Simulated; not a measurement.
The calculation used DFT PBE, scalar-relativistic, plane waves, PAW. All cells share a 420 eV cutoff and Γ-centred k meshes spaced at most about 0.3 Å⁻¹ (2π included). No spin polarisation.

All energies are static (0 K, no zero-point motion).

Compare these two cells of SiGe3O8, each relaxed at this level.

A.

```yaml
crystal:
  lattice:
    - [5.55570, 0.00000, 0.00000]
    - [0.00000, 5.55570, 0.00000]
    - [0.00000, 0.00000, 7.88522]
  atoms:
    - { symbol: Si, position: [0.50000, 0.50000, 0.50000] }
    - { symbol: Ge, position: [0.00000, 0.00000, 0.00000] }
    - { symbol: Ge, position: [0.50000, 0.00000, 0.26066] }
    - { symbol: Ge, position: [0.00000, 0.50000, 0.73934] }
    - { symbol: O, position: [0.50000, 0.74118, 0.38418] }
    - { symbol: O, position: [0.00000, 0.24911, 0.86881] }
    - { symbol: O, position: [0.50000, 0.25882, 0.38418] }
    - { symbol: O, position: [0.00000, 0.75089, 0.86881] }
    - { symbol: O, position: [0.75089, 0.00000, 0.13119] }
    - { symbol: O, position: [0.25882, 0.50000, 0.61582] }
    - { symbol: O, position: [0.24911, 0.00000, 0.13119] }
    - { symbol: O, position: [0.74118, 0.50000, 0.61582] }
```

B.

```yaml
crystal:
  lattice:
    - [5.07250, 0.00000, 0.00000]
    - [0.00000, 5.07250, 0.00000]
    - [0.00000, 0.00000, 7.58749]
  atoms:
    - { symbol: Si, position: [0.50000, 0.50000, 0.00000] }
    - { symbol: Ge, position: [0.50000, 0.00000, 0.75723] }
    - { symbol: Ge, position: [0.00000, 0.50000, 0.24277] }
    - { symbol: Ge, position: [0.00000, 0.00000, 0.50000] }
    - { symbol: O, position: [0.24894, 0.85313, 0.62942] }
    - { symbol: O, position: [0.73925, 0.36954, 0.11651] }
    - { symbol: O, position: [0.85313, 0.75106, 0.37058] }
    - { symbol: O, position: [0.36954, 0.26075, 0.88349] }
    - { symbol: O, position: [0.14687, 0.24894, 0.37058] }
    - { symbol: O, position: [0.63046, 0.73925, 0.88349] }
    - { symbol: O, position: [0.75106, 0.14687, 0.62942] }
    - { symbol: O, position: [0.26075, 0.63046, 0.11651] }
```

Task: Which is lower in energy, and by how much?

Result: B is lower, by 102 meV/atom. A has space group P-4m2 (No. 115), 20.3 Å³/atom and a gap of 3.17 eV on its mesh; B has space group P-4 (No. 81), 16.3 Å³/atom and a gap of 3.96 eV. The denser one is the lower, and pressure would at first widen the difference. In A, Si has 4 O at 1.62 Å; Ge on a site of symmetry -4m2 is surrounded by 4 O at 1.73 Å; around O on its first site lie 1 Si at 1.62 Å and 1 Ge at 1.74 Å; 2 more sites not described. In B, Si has 4 O at 1.64 Å; around Ge on a site of symmetry 2 lie 4 O at 1.76–1.77 Å; O on its first site is surrounded by 2 Ge at 1.76–1.77 Å; 2 more sites not described. Both come from invented guesses. Shaken at random and relaxed again, B came back.

Kohn–Sham gaps at this level usually fall short of measured ones. Cells without such a test can be saddle points.
